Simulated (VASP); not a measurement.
Runs of VASP 6.6.1 on HoS. The structure is cubic, space group Fm-3m (No. 225). Conventional cell: a = 5.461 Å, b = 5.461 Å, c = 5.461 Å, α = 90.00°, β = 90.00°, γ = 90.00°. Around Ho (site symmetry m-3m) lie 6 S at 2.73 Å. S (site symmetry m-3m) is surrounded by 6 Ho at 2.73 Å. The cell comes from a database or a generator and needn't be the stable form of this composition.

```tsv
level	U	fixed moment (μB)	gap on the mesh (eV)	pressure (GPa)	moment (μB)
LDA+U	Ho f U = 8 eV	2	-	(b)	2.00
LDA+U	Ho f U = 6 eV	4	-	-4.1	4.00
LDA+U	Ho f U = 8 eV	-	none	-4.3	4.00
LDA+U	Ho f U = 6 eV	-	none	(a)	3.94
PBEsol+U	Ho f U = 3 eV	-	none	-0.3	3.69
```

Alike in all rows: task single point; potentials or basis VASP PAW PBE potentials, release 64 (Ho, S); spin collinear, ferromagnetic start; cell as given; k mesh 6 × 6 × 6; cutoff (eV) 520; smearing gaussian 0.05 eV.

**Question.** Fill in the values left out.

**Answer.** (a) -4.0; (b) 1.6.

Caveats: the magnetic or orbital state may not be the lowest; the PAW data sets were made with another functional, which shifts forces and pressure a little; spin-orbit coupling is left out, which moves the levels of the heavy elements; the total moment is fixed, so each spin has its own Fermi level (some runs); the moment is held away from its start (some runs).

A k mesh can miss the band edges, and the runs leave out spin-orbit coupling on Ho.

A gap of «none» marks a metal or a gap under the smearing width.

Wall-clock times with 2 atoms in the input: LDA+U single point (4 runs), 40 s to 4.8 min each; PBEsol+U single point, 53 s. They ran on one MPI rank of Intel Xeon 6975P-C (Granite Rapids). Launch command: `mpirun -np 1 vasp_std > vasp.out`. The times give a sense of scale, and aren't a controlled comparison. The hosts were shared with other jobs.
